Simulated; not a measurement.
**Structure relaxation of KOs₃**

Method: DFT PBE, scalar-relativistic, plane waves, PAW. Cutoff 420 eV, Γ-centred k mesh, Gaussian smearing, no spin polarisation in the final step.

KOs₃ was placed on the anti-Na3As structure type (P6_3/mmc, No. 194), with K in place of As, Os in place of Na, at a guessed volume.

```xyz
8
Lattice="4.8930 0.0000 0.0000 -2.4465 4.2374 0.0000 0.0000 0.0000 8.5482" Properties=species:S:1:pos:R:3 pbc="T T T"
K     0.0000    2.8250    2.1370
K     2.4465    1.4125    6.4111
Os    0.0000    0.0000    2.1370
Os    0.0000    0.0000    6.4111
Os    0.0000    2.8250    4.9861
Os    2.4465    1.4125    0.7121
Os    0.0000    2.8250    7.8361
Os    2.4465    1.4125    3.5620
```

Cell and atoms relax at zero pressure; the relaxation can't lower the symmetry of the start. After a coarse first stage the cell is made exact in the group found at 0.06 Å.

Energies over the elements count from the elements' standard structures at the same level, with no empirical corrections.

(1) Which crystal results?

(2) What are its volume, energy, density and gap?

Results:

(1) It keeps P6_3/mmc (No. 194). The result has the Na3As structure. Conventional cell: a = 4.670 Å, c = 7.770 Å. K has 5 Os at 2.70–2.73 Å and 6 Os at 2.93 Å; Os on Wyckoff site b (2 atoms of the primitive cell) is coordinated by 3 K at 2.70 Å and 6 Os at 2.93 Å; around Os on Wyckoff site f (4 atoms of the primitive cell) lie 1 Os at 2.30 Å.

```cif
data_structure
_symmetry_space_group_name_H-M 'P6_3/mmc'
_symmetry_Int_Tables_number 194
_cell_length_a 4.6704
_cell_length_b 4.6704
_cell_length_c 7.7705
_cell_angle_alpha 90.000
_cell_angle_beta 90.000
_cell_angle_gamma 120.000
_cell_volume 146.78
loop_
_atom_site_label
_atom_site_type_symbol
_atom_site_symmetry_multiplicity
_atom_site_Wyckoff_symbol
_atom_site_fract_x
_atom_site_fract_y
_atom_site_fract_z
_atom_site_occupancy
K1 K 2 c 0.33333 0.66667 0.25000 1
Os1 Os 2 b 0.00000 0.00000 0.25000 1
Os2 Os 4 f 0.33333 0.66667 0.60177 1
```

(2) The volume per atom is 18.35 Å³. The density is 13.80 g/cm³. The energy over the elements is 2.60 eV/atom and the gap on the 12×12×6 mesh is 0 eV (a metal).

The final run used a 12×12×6 mesh on its 8-atom cell and 0.10 eV smearing. For metals, differences of a few meV/atom aren't resolved. Spin–orbit coupling is left out. Symmetry constrained the relaxation, so the result can be a saddle point.

Cost: 3 runs of about 3.4 core-minutes in all, on Intel Xeon 6975P-C (Granite Rapids) (shared hosts).